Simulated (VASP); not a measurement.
Crystal: BaO.

```
Ba O
1.0
     3.34977    0.00000    0.00000
     0.00000    3.34977    0.00000
     0.00000    0.00000    3.31805
Ba O
1 1
Cartesian
  0.0000 0.0000 0.0000
  1.6749 1.6749 1.6590
```

The cell was built by a generator and needn't be a form met in nature.

The cell isn't the ideal one: epitaxial_xy strain +0.9%.

Base run:

| Property | Result |
| --- | --- |
| Program | VASP 6.6.1 |
| Functional | r2SCAN |
| Potentials or basis | VASP PAW PBE potentials, release 64 (Ba_sv, O) |
| Cutoff | 520 eV |
| k mesh | 8 × 8 × 8 |
| Occupations | gaussian, width 0.01 eV |
| Spin | no spin polarisation |

Its results: band gap on the k mesh 2.09 eV, direct; pressure 1.0 GPa.

The run is repeated on the same cell with these changes: functional from r2SCAN to HSE06; k mesh from 8 × 8 × 8 to 6 × 6 × 6. What comes out?

Band gap on the k mesh 3.01 eV, direct; pressure 0.1 GPa.

Several settings changed at once, so the effect can't be laid on one alone.

Caveats: the PAW data sets were made with another functional, which shifts forces and pressure a little; spin-orbit coupling is left out, which moves the levels of the heavy elements.

A k mesh can miss the band edges.

Wall-clock times with 2 atoms in the input: r2SCAN single point, 58 s; HSE06 single point, 28 min. They ran on one MPI rank of Intel Xeon 6975P-C (Granite Rapids). Launch command: `mpirun -np 1 vasp_std > vasp.out`. Each time covers all that its run computed. The hosts were shared with other jobs, which can slow a run.
